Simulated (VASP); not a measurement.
# SnS in VASP 6.6.1, single-point calculation

INCAR

```
ENCUT = 520
LWAVE = .FALSE.
NELM = 89
PREC = Normal
NSW = 0
NELECT = 20.02
ISMEAR = -1
LASPH = .TRUE.
ISIF = 2
NBANDS = 17
EDIFF = 1E-7
METAGGA = R2SCAN
IBRION = -1
LCHARG = .FALSE.
ALGO = Normal
LREAL = .TRUE.
SIGMA = 0.02
```

KPOINTS

```
KPOINTS created by Atomic Simulation Environment
0
Gamma
8 8 8
0 0 0
```

POSCAR

```
Sn S
 1.0000000000000000
    -0.0000000000000000    2.9035652203523230    2.9035652203523230
     2.9035652203523230    0.0000000000000000    2.9035652203523230
     2.9035652203523230    2.9035652203523230   -0.0000000000000000
 Sn  S
   1   1
Cartesian
  0.0000000000000000  0.0000000000000000  0.0000000000000000
  2.9035652203523230  2.9035652203523230  2.9035652203523230
```

The recommended PBE PAW datasets give the neutral cell 20 valence electrons.

Command

```
mpirun -np 1 vasp_std
```

OSZICAR

```
N       E                     dE             d eps       ncg     rms          rms(c)
DAV:   1     0.109143728162E+03    0.10914E+03   -0.99223E+03   995   0.150E+03
DAV:   2    -0.233312768551E+02   -0.13248E+03   -0.12823E+03  1050   0.366E+02
DAV:   3    -0.368314760831E+02   -0.13500E+02   -0.13386E+02  1204   0.993E+01
DAV:   4    -0.371949786562E+02   -0.36350E+00   -0.36325E+00  1286   0.172E+01
DAV:   5    -0.372061658841E+02   -0.11187E-01   -0.11187E-01  1420   0.286E+00    0.616E+00
DAV:   6    -0.333706886523E+02    0.38355E+01   -0.12293E+00  1156   0.143E+01    0.464E+00
DAV:   7    -0.333776481994E+02   -0.69595E-02   -0.18701E-01  1177   0.274E+00    0.215E+00
DAV:   8    -0.333851337513E+02   -0.74856E-02   -0.14893E-02  1268   0.128E+00    0.468E-01
DAV:   9    -0.333860951009E+02   -0.96135E-03   -0.24105E-03  1161   0.391E-01    0.151E-01
DAV:  10    -0.333861919491E+02   -0.96848E-04   -0.30843E-04  1366   0.189E-01    0.539E-02
DAV:  11    -0.333862629388E+02   -0.70990E-04   -0.14115E-04  1196   0.881E-02    0.491E-02
DAV:  12    -0.333862553564E+02    0.75824E-05   -0.46795E-05  1267   0.947E-02    0.166E-02
DAV:  13    -0.333862557641E+02   -0.40774E-06   -0.15770E-06  1158   0.110E-02    0.595E-03
DAV:  14    -0.333862552851E+02    0.47902E-06   -0.41151E-07  1210   0.924E-03    0.170E-03
DAV:  15    -0.333862551654E+02    0.11968E-06   -0.75790E-08   598   0.361E-03    0.539E-04
DAV:  16    -0.333862551843E+02   -0.18844E-07   -0.10263E-08   560   0.112E-03
   1 F= -.33386255E+02 E0= -.33386005E+02  d E =-.500786E-03
```

Standard output (part)

```
POSCAR found type information on POSCAR SnS
 POSCAR found :  2 types and       2 ions
|     You have a (more or less) 'small supercell' and for smaller cells       |
|     it is recommended to use the reciprocal-space projection scheme!        |
|     The real-space optimization is not efficient for small cells and it     |
|     is also less accurate ...                                               |
|     Therefore, set LREAL=.FALSE. in the INCAR file.                         |
|     The real-space projection scheme for the treatment of the non-local     |
|     real-space optimization of all non-local projectors! BE WARNED that     |
|     a calculation using the real-space projection scheme together with      |
|     non-local projectors which were not real-space optimized (according     |
|     to the plane-wave cutoff used in this calculation) might give more      |
|     or less inaccurate results. I hope you know what you are doing.         |
 LDA part: xc-table for (None), standard interpolation
 POSCAR, INCAR and KPOINTS ok, starting setup
 WAVECAR not read
 entering main loop
 the old and the new charge density differ
    0.616E+00
```

From OUTCAR

```
k-points           NKPTS =     29   k-points in BZ     NKDIM =     29   number of bands    NBANDS=     17

   NELECT =      20.0200    total number of electrons

   dimension x,y,z NGX =    24 NGY =   24 NGZ =   24
   dimension x,y,z NGXF=    48 NGYF=   48 NGZF=   48

  energy-cutoff  :      520.00
  volume of cell :       48.96
      direct lattice vectors                 reciprocal lattice vectors
     0.000000000  2.903565220  2.903565220    -0.172202090  0.172202090  0.172202090
     2.903565220  0.000000000  2.903565220     0.172202090 -0.172202090  0.172202090
     2.903565220  2.903565220  0.000000000     0.172202090  0.172202090 -0.172202090

 k-points in reciprocal lattice and weights: KPOINTS created by Atomic Simulation Env
   0.00000000  0.00000000  0.00000000       0.002
   0.12500000  0.00000000  0.00000000       0.016
   0.25000000  0.00000000  0.00000000       0.016
   0.37500000  0.00000000  0.00000000       0.016
   0.50000000  0.00000000  0.00000000       0.008
   0.12500000  0.12500000  0.00000000       0.012
   0.25000000  0.12500000  0.00000000       0.047
   0.37500000  0.12500000  0.00000000       0.047
   ...

 E-fermi :   7.2915

 k-point     1 :       0.0000    0.0000    0.0000
  band No.  band energies     occupation
      1     -15.8551      2.00000
      2     -15.8551      2.00000
      3     -15.8550      2.00000
      4     -15.8521      2.00000
      5     -15.8521      2.00000
      6      -8.1954      2.00000
      7       1.6932      2.00000
      8       3.6765      2.00000
      9       3.6765      2.00000
     10       3.6765      2.00000
     11      11.5882      0.00000
     12      11.5883      0.00000
     13      11.5883      0.00000
     14      12.8238      0.00000
     15      12.8238      0.00000
     16      12.8238      0.00000
     17      15.0501      0.00000

 k-point     2 :       0.1250    0.0000    0.0000
  band No.  band energies     occupation
      1     -15.8548      2.00000
      2     -15.8548      2.00000
      3     -15.8545      2.00000
      4     -15.8511      2.00000
      5     -15.8511      2.00000
      6      -8.0667      2.00000
      7       0.8460      2.00000
      8       3.6981      2.00000
      9       3.6981      2.00000
     10       4.4102      2.00000
     11      10.4987      0.00000
     12      10.6664      0.00000
     13      10.6666      0.00000
     14      12.9948      0.00000
     15      13.2421      0.00000
     16      13.2422      0.00000
     17      16.2553      0.00000

 k-point     3 :       0.2500    0.0000    0.0000
  band No.  band energies     occupation
      1     -15.8588      2.00000
      2     -15.8588      2.00000
      3     -15.8532      2.00000
      4     -15.8444      2.00000
      5     -15.8444      2.00000
      6      -7.7170      2.00000
      7      -0.4937      2.00000
      8       3.7661      2.00000
      9       3.7661      2.00000
     10       5.4335      2.00000
     11       9.0260      0.00000
     12       9.3517      0.00000
     13       9.3518      0.00000
     14      13.3258      0.00000
     15      14.2428      0.00000
     16      14.2428      0.00000
     17      18.6288      0.00000

 ...

  Total        0.1984619      0.1984619      0.1984619     -0.0000000      0.0000000      0.0000000
  in kB        6.4947586      6.4947586      6.4947586     -0.0000000      0.0000000      0.0000000
  external PRESSURE =       6.4947586 kB  Pullay stress =       0.0000000 kB

 POSITION                                       TOTAL-FORCE (eV/Angst)
 -----------------------------------------------------------------------------------
      0.00000      0.00000      0.00000        -0.000000      0.000000     -0.000000
      2.90357      2.90357      2.90357         0.000000     -0.000000      0.000000
 -----------------------------------------------------------------------------------
    total drift:                                0.000000     -0.000000     -0.000000

  FREE ENERGIE OF THE ION-ELECTRON SYSTEM (eV)
  ---------------------------------------------------
  free  energy   TOTEN  =       -33.3862551843 eV

  energy  without entropy=      -33.3857543981  energy(sigma->0) =      -33.38600479
```

It converged. Results: pressure 0.6 GPa.

The cell is charged and sits in a uniform background.

On sound settings r²SCAN gives a gap of 0.51 eV on its mesh and a pressure of 0.0 GPa for the intended cell.

The run took about 45 s on one core of a shared host (Intel Xeon Platinum 8488C) and held 0.15 GiB at most.
